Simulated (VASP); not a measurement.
# ZrO2 (Fm-3m) in VASP: a series of runs

One crystal, ZrO2, is run at these levels: PBE; tasks: band structure.

Program: VASP 6.6.1. These are calculated values, not measurements. Logs are shortened: lines on timing, memory, paths and dates and some standing lists are left out, and cuts for length are marked.

## 1. Starting point

The structure is cubic, space group Fm-3m (No. 225). Conventional cell: a = 5.116 Å, b = 5.116 Å, c = 5.116 Å, α = 90.00°, β = 90.00°, γ = 90.00°. Zr (site symmetry m-3m) has 8 O at 2.22 Å as nearest neighbours. Around O (site symmetry -43m) lie 4 Zr at 2.22 Å.

The cell was built by a generator and needn't be a form met in nature.

## 2. Band structure, PBE

Input file INCAR:

```
SYSTEM = ZrO2
ALGO = Fast
EDIFF = 1E-6
ENCUT = 520
GGA = PE
ISIF = 2
ISMEAR = 0
LASPH = .TRUE.
LCHARG = .FALSE.
LMAXMIX = 4
LREAL = .FALSE.
LWAVE = .FALSE.
NBANDS = 19
NELM = 80
PREC = Accurate
SIGMA = 0.02
```

Input file KPOINTS:

```
k-points
0
G
  10 10 10
  0 0 0
```

Input file POSCAR:

```
ZrO2                                    
1.0
   -0.0000000000      2.5580700309      2.5580700309
    2.5580700309     -0.0000000000      2.5580700309
    2.5580700309      2.5580700309     -0.0000000000
  Zr              O             
     1     2
Direct
     0.0000000000000000    0.0000000000000000    0.0000000000000000
     0.2500000000000000    0.2500000000000000    0.2500000000000000
     0.7500000000000000    0.7500000000000000    0.7500000000000000
```

Input file KPOINTS_OPT:

```
path GXWKGLUWLK,UX
15
line-mode
reciprocal
 0.0000000000  0.0000000000  0.0000000000  G
 0.5000000000  0.0000000000  0.5000000000  X

 0.5000000000  0.0000000000  0.5000000000  X
 0.5000000000  0.2500000000  0.7500000000  W

 0.5000000000  0.2500000000  0.7500000000  W
 0.3750000000  0.3750000000  0.7500000000  K

 0.3750000000  0.3750000000  0.7500000000  K
 0.0000000000  0.0000000000  0.0000000000  G

 0.0000000000  0.0000000000  0.0000000000  G
 0.5000000000  0.5000000000  0.5000000000  L

 0.5000000000  0.5000000000  0.5000000000  L
 0.6250000000  0.2500000000  0.6250000000  U

 0.6250000000  0.2500000000  0.6250000000  U
 0.5000000000  0.2500000000  0.7500000000  W

 0.5000000000  0.2500000000  0.7500000000  W
 0.5000000000  0.5000000000  0.5000000000  L

 0.5000000000  0.5000000000  0.5000000000  L
 0.3750000000  0.3750000000  0.7500000000  K

 0.6250000000  0.2500000000  0.6250000000  U
 0.5000000000  0.0000000000  0.5000000000  X
```

Potentials or basis: VASP PAW PBE potentials, release 64 (Zr_sv, O).

Run with:

```sh
$ cat potpaw_PBE.64/Zr_sv/POTCAR potpaw_PBE.64/O/POTCAR > POTCAR
$ mpirun -np 1 vasp_std > vasp.out
```

OUTCAR:

```text
SYSTEM = ZrO2
   EDIFF = 1E-6
   ENCUT = 520
   GGA = PE
   ISIF = 2
   ISMEAR = 0
   LASPH = .TRUE.
   LREAL = .FALSE.
   NELM = 80
   PREC = Accurate

 ion  position               nearest neighbor table
   1  0.000  0.000  0.000-   2 2.22   3 2.22   3 2.22   3 2.22   3 2.22   2 2.22   2 2.22   2 2.22

   2  0.250  0.250  0.250-   1 2.22   1 2.22   1 2.22   1 2.22
   3  0.750  0.750  0.750-   1 2.22   1 2.22   1 2.22   1 2.22

  LATTYP: Found a face centered cubic cell.
 ALAT       =     5.1161400618

  Lattice vectors:

 A1 = (   0.0000000000,   2.5580700309,   2.5580700309)
 A2 = (   2.5580700309,   0.0000000000,   2.5580700309)
 A3 = (   2.5580700309,   2.5580700309,   0.0000000000)

Analysis of symmetry for initial positions (statically):
=====================================================================
 Subroutine PRICEL returns:
 Original cell was already a primitive cell.

 Routine SETGRP: Setting up the symmetry group for a
 face centered cubic supercell.

 Subroutine GETGRP returns: Found 48 space group operations
 (whereof 48 operations were pure point group operations)
 out of a pool of 48 trial point group operations.

The static configuration has the point symmetry O_h .

Analysis of symmetry for dynamics (positions and initial velocities):
=====================================================================
 Subroutine PRICEL returns:
 Original cell was already a primitive cell.

 Routine SETGRP: Setting up the symmetry group for a
 face centered cubic supercell.

 Subroutine GETGRP returns: Found 48 space group operations
 (whereof 48 operations were pure point group operations)
 out of a pool of 48 trial point group operations.

The dynamic configuration has the point symmetry O_h .

 Subroutine INISYM returns: Found 48 space group operations
 (whereof 48 operations are pure point group operations),
 and found     1 'primitive' translations

----------------------------------------------------------------------------------------

                                     Primitive cell

  volume of cell :      33.4786

  direct lattice vectors                    reciprocal lattice vectors
     0.000000000  2.558070031  2.558070031    -0.195459856  0.195459856  0.195459856
     2.558070031  0.000000000  2.558070031     0.195459856 -0.195459856  0.195459856
     2.558070031  2.558070031  0.000000000     0.195459856  0.195459856 -0.195459856

[... 84 lines left out ...]
   NELM   =     80;   NELMIN=  2; NELMDL= -5     # of ELM steps
   EDIFF  = 0.1E-05   stopping-criterion for ELM
   LREAL  =      F    real-space projection
   EDIFFG = 0.1E-04   stopping-criterion for IOM
   NSW    =      0    number of steps for IOM
   IBRION =     -1    ionic relax: 0-MD 1-quasi-New 2-CG
   NFREE  =      0    steps in history (QN), initial steepest desc. (CG)
   ISIF   =      2    stress and relaxation
   ISYM   =      2    0-nonsym 1-usesym 2-fastsym
   POTIM  = 0.5000    time-step for ionic-motion
   TEBEG  =    0.0;   TEEND  =   0.0 temperature during run
   PSTRESS=    0.0 pullay stress
   NELECT =      24.0000    total number of electrons
   NUPDOWN=      -1.0000    fix difference up-down
   EMIN   =  10.00;   EMAX   =-10.00  energy-range for DOS
   EFERMI =   0.00;   METHOD = LEGACY
   ISMEAR =     0;   SIGMA  =   0.02  broadening in eV -4-tet -1-fermi 0-gaus
   EFERMI_NEDOS =   21; number of points for ismear=-14 and -15
   IALGO  =     68    algorithm
   IMIX   =      4    mixing-type and parameters
     AMIX     =   0.40;   BMIX     =  1.00
     AMIX_MAG =   1.60;   BMIX_MAG =  1.00
  volume/ion in A,a.u.               =      11.16        75.31
  Fermi-wavevector in a.u.,A,eV,Ry     =   1.465175  2.768779 29.208138  2.146738
  Thomas-Fermi vector in A             =   2.581063
   LORBIT       =      0    0 simple, 1 ext, 2 COOP (PROOUT), +10 PAW based schemes
   GGA     = PE    functional components
   LHFCALC =     F    Hartree Fock is set to
   AEXX    =    0.0000 exact exchange contribution
   IVDW    =     0    specifies the selected vdW correction
   LEPSILON=     F    determine dielectric tensor
   LRPA    =     F    only Hartree local field effects (RPA)
 non-spin polarized calculation
 RMM-DIIS sequential band-by-band and
 Gauss-broadening in eV      SIGMA  =   0.02
  energy-cutoff  :      520.00
  volume of cell :       33.48
 maximum number of plane-waves:       934
   NGX = 13   NGY = 13   NGZ = 13

 number of electron      23.9999992 magnetization

 Free energy of the ion-electron system (eV)
  ---------------------------------------------------
  ext. energy  EPLUGINS =         0.00000000
  ---------------------------------------------------
  free energy    TOTEN  =       -28.56814754 eV

  energy without entropy =      -28.56814754  energy(sigma->0) =      -28.56814754

 E-fermi :   7.2334     XC(G=0): -11.7003

 val. band max:        7.0507395313   @ k =   0.5000   0.5000   0.0000
 cond. band min:      10.3609107219   @ k =   0.0000   0.0000   0.0000
 fundamental gap:      3.3101711906
 Fermi energy:         7.2334403016

 k-point     1 :       0.0000    0.0000    0.0000
  band No.  band energies     occupation
      1     -41.1104      2.00000
      2     -18.9283      2.00000
      3     -18.9283      2.00000
      4     -18.9283      2.00000
      5     -11.0725      2.00000
      6      -8.5707      2.00000
[... 505 lines left out ...]
      6      -9.4616      2.00000
[... 11 lines left out ...]
     18      17.3532      0.00000
     19      21.8413      0.00000

 [... further k-points ...]

------------------------ aborting loop because EDIFF is reached ----------------------------------------

  FORCE on cell =-STRESS in cart. coord.  units (eV):
  Direction    XX          YY          ZZ          XY          YZ          ZX
  --------------------------------------------------------------------------------------
  -------------------------------------------------------------------------------------
  Total        0.0573762      0.0573762      0.0573762     -0.0000000     -0.0000000      0.0000000
  in kB        2.7458369      2.7458369      2.7458369     -0.0000000     -0.0000000      0.0000000
  external PRESSURE =       2.7458369 kB  Pullay stress =       0.0000000 kB

 VOLUME and BASIS-vectors are now :
 -----------------------------------------------------------------------------
  energy-cutoff  :      520.00
  volume of cell :       33.48
      direct lattice vectors                 reciprocal lattice vectors
     0.000000000  2.558070031  2.558070031    -0.195459856  0.195459856  0.195459856
     2.558070031  0.000000000  2.558070031     0.195459856 -0.195459856  0.195459856
     2.558070031  2.558070031  0.000000000     0.195459856  0.195459856 -0.195459856

 POSITION                                       TOTAL-FORCE (eV/Angst)
 -----------------------------------------------------------------------------------
      0.00000      0.00000      0.00000         0.000000      0.000000      0.000000
      1.27904      1.27904      1.27904         0.000000      0.000000     -0.000000
      3.83711      3.83711      3.83711        -0.000000     -0.000000      0.000000
 -----------------------------------------------------------------------------------
    total drift:                                0.000000      0.000000      0.000000

  FREE ENERGIE OF THE ION-ELECTRON SYSTEM (eV)
  ---------------------------------------------------
  free  energy   TOTEN  =       -28.5681475400 eV

  energy  without entropy=      -28.5681475400  energy(sigma->0) =      -28.56814754
```

stdout:

```text
POSCAR found type information on POSCAR ZrO
 POSCAR found :  2 types and       3 ions
 scaLAPACK will be used
 LDA part: xc-table for (Slater+PW92), standard interpolation
 POSCAR, INCAR and KPOINTS ok, starting setup
 FFT: planning ... GRIDC
 FFT: planning ... GRID_SOFT
 FFT: planning ... GRID
 WAVECAR not read
 entering main loop
WARNING in EDDRMM: call to ZHEGV failed, returncode =   8  4     14
WARNING in EDDRMM: call to ZHEGV failed, returncode =   6  3     18
WARNING in EDDRMM: call to ZHEGV failed, returncode =   6  3     15
 Start KPOINTS_OPT (optional k-point list driver)
k-point batch [1-47\150]
k-point batch [48-94\150]
k-point batch [95-141\150]
k-point batch [142-150\150]
```

It took 1.7 min on 1 thread of Intel Xeon Platinum 8488C (Sapphire Rapids), shared host; peak memory 0.19 GiB.

What came out:

```yaml
Free_energy: -28.5681 eV
Pressure: 0.3 GPa
Band_gap_on_the_k_mesh: 3.31 eV, indirect (least direct gap 3.74 eV)
Band_gap_along_the_path: 3.31 eV, indirect (least direct gap 3.74 eV)
```

Levels at the corners of the path, in eV from the valence-band top:
```
point  band 9  band 10  band 11  band 12  band 13  band 14  band 15  band 16
    Γ   -5.14    -0.53    -0.53    -0.53     3.31     3.31     6.47     9.18
    X   -3.12    -1.49    -1.49     0.00     3.74     4.66     5.69     7.15
    X   -3.12    -1.49    -1.49     0.00     3.74     4.66     5.69     7.15
    W   -2.35    -2.35    -1.36    -0.20     4.37     4.50     6.16     6.16
    W   -2.35    -2.35    -1.36    -0.20     4.37     4.50     6.16     6.16
    K   -3.04    -2.17    -1.20    -0.33     3.97     4.66     6.03     6.57
    K   -3.04    -2.17    -1.20    -0.33     3.97     4.66     6.03     6.57
    Γ   -5.14    -0.53    -0.53    -0.53     3.31     3.31     6.47     9.18
    Γ   -5.14    -0.53    -0.53    -0.53     3.31     3.31     6.47     9.18
    L   -2.50    -2.46    -1.63    -1.63     3.93     3.93     5.95     8.30
    L   -2.50    -2.46    -1.63    -1.63     3.93     3.93     5.95     8.30
    U   -3.04    -2.17    -1.20    -0.33     3.97     4.66     6.03     6.57
    U   -3.04    -2.17    -1.20    -0.33     3.97     4.66     6.03     6.57
    W   -2.35    -2.35    -1.36    -0.20     4.37     4.50     6.16     6.16
    W   -2.35    -2.35    -1.36    -0.20     4.37     4.50     6.16     6.16
    L   -2.50    -2.46    -1.63    -1.63     3.93     3.93     5.95     8.30
    L   -2.50    -2.46    -1.63    -1.63     3.93     3.93     5.95     8.30
    K   -3.04    -2.17    -1.20    -0.33     3.97     4.66     6.03     6.57
    U   -3.04    -2.17    -1.20    -0.33     3.97     4.66     6.03     6.57
    X   -3.12    -1.49    -1.49     0.00     3.74     4.66     5.69     7.15
```

## 3. Band structure, PBE, non-collinear spin, zero start, spin-orbit coupling

INCAR, as its differences from that of step 2:

```diff
@@ -5,2 +5,3 @@
 GGA = PE
+GGA_COMPAT = .FALSE.
 ISIF = 2
@@ -10,5 +11,9 @@
 LMAXMIX = 4
+LNONCOLLINEAR = .TRUE.
+LORBIT = 11
 LREAL = .FALSE.
+LSORBIT = .TRUE.
 LWAVE = .FALSE.
-NBANDS = 19
+MAGMOM = 0 0 0 0 0 0 0 0 0
+NBANDS = 37
 NELM = 80
```

KPOINTS is that of step 2.

POSCAR is that of step 2.

KPOINTS_OPT is that of step 2.

Potentials or basis: VASP PAW PBE potentials, release 64 (Zr_sv, O).

Run with:

```sh
$ cat potpaw_PBE.64/Zr_sv/POTCAR potpaw_PBE.64/O/POTCAR > POTCAR
$ mpirun -np 1 vasp_ncl > vasp.out
```

It took 6.7 min on 1 thread of Intel Xeon Platinum 8488C (Sapphire Rapids), shared host; peak memory 0.35 GiB.

It converged, with:

* Free energy: -28.6348 eV
* Pressure: 0.3 GPa
* Net moment: 0.00 μB per cell
* Valence electrons inside the program's atomic spheres: Zr 9.50; O 5.09

Moments on the atoms (μB; x, y, z):
```
Zr  0.00 0.00 0.00
O   0.00 0.00 0.00
O   0.00 0.00 0.00
```
